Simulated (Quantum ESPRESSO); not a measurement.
Runs of Quantum ESPRESSO 7.5 on TiS. It takes space group P6_3/mmc (No. 194, hexagonal). The conventional cell has a = 4.045 Å, b = 4.045 Å, c = 5.638 Å, α = 90.00°, β = 90.00°, γ = 120.00°. Ti (site symmetry -3m) has 6 S at 2.73 Å and 2 Ti at 2.82 Å as nearest neighbours. S (site symmetry -6m2) has 6 Ti at 2.73 Å as nearest neighbours. The cell comes from a database or a generator and needn't be the stable form of this composition.

```csv
level,potentials or basis,U,form of the LDA correlation,gap on the mesh (eV),pressure (GPa),moment (μB)
LDA+U,GBRV 1.5 LDA,Ti d U = 6 eV,PZ81,none,-8.5,0.00
LDA+U,GBRV 1.5 LDA,Ti d U = 4 eV,PZ81,none,-11.9,0.00
LDA+U,GBRV 1.5 LDA,Ti d U = 1 eV,PZ81,none,-18.8,0.00
LDA+U,GBRV 1.5 LDA,Ti d U = 3 eV,PZ81,none,(b),0.00
LDA+U,GBRV 1.5 LDA,Ti d U = 5 eV,PZ81,none,-10.1,0.00
LDA+U,GBRV 1.5 LDA,Ti d U = 8 eV,PZ81,none,-5.6,0.00
LDA,JTH 2.0 LDA,-,PW92,none,(a),0.00
LDA+U,GBRV 1.5 LDA,Ti d U = 2 eV,PZ81,none,-16.2,0.00
```

Alike in all rows: task single point; spin collinear, antiferromagnetic start; cell as given; k mesh 5 × 5 × 4; cutoff (eV) 612; smearing gaussian 0.05 eV.

Estimate the missing entries.

(a) -21.7; (b) -13.9.

Caveats: the cutoff is low for these files, which shifts pressure and relaxed volume (some runs).

A gap of «none» marks a metal or a gap under the smearing width.

Wall time of the runs with 4 atoms in the input: LDA single point, 41 s; LDA+U single point (7 runs), 47 to 65 s each. They ran on 2 MPI ranks of Arm Neoverse V2. Launch command of the longest: `OMP_NUM_THREADS=1 mpirun -n 2 pw.x -nk 2 -in pw.in > pw.out`. Each time covers all that its run computed. The hosts were shared, so the times are rough.
